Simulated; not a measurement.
All numbers below come from DFT PBE, scalar-relativistic, plane waves, PAW. All cells share a 420 eV cutoff and Γ-centred k meshes spaced at most about 0.3 Å⁻¹ (about 0.25 or finer for metals, 2π included). No spin polarisation.

Temperature and zero-point effects are left out.

Task: Which of these relaxed structures of Ga₂Te₂S is the lowest in energy?
A.

```
CELL_PARAMETERS angstrom
-2.85297 2.85297 3.75802
2.85297 -2.85297 3.75802
2.85297 2.85297 -3.75802
ATOMIC_POSITIONS crystal
Ga 0.67704 0.67704 0.00000
Ga 0.32296 0.32296 0.00000
Te 0.75000 0.25000 0.50000
Te 0.25000 0.75000 0.50000
S 0.00000 0.00000 0.00000
```

B.

```
CELL_PARAMETERS angstrom
-2.15706 2.15706 6.87511
2.15706 -2.15706 6.87511
2.15706 2.15706 -6.87511
ATOMIC_POSITIONS crystal
Ga 0.25000 0.75000 0.50000
Ga 0.75000 0.25000 0.50000
Te 0.37964 0.37964 0.00000
Te 0.62036 0.62036 0.00000
S 0.00000 0.00000 0.00000
```

Result: A. The other, B, lies 89 meV/atom higher. Forms: A I4/mmm; B I4/mmm. Counting S or Te atoms around Ga (for each partner element, those within 1.25 times its shortest distance or 1.15 times the sum of covalent radii, where it is the nearest in units of that sum or under 1.3): A has Ga 5; B has Ga 4. Both come from invented guesses. The lowest form computed isn't among them: it has space group P4/mmm (No. 123), 31.3 Å³/atom and lies 238 meV/atom below the best shown. Even the lowest of the cells shown lies +0.07 eV/atom against the elements.

These runs have no spin–orbit coupling, which can matter for Te. Cells relaxed within their symmetry can be saddle points. Some types were kept out of the candidates beforehand, so the set may lack a known form.
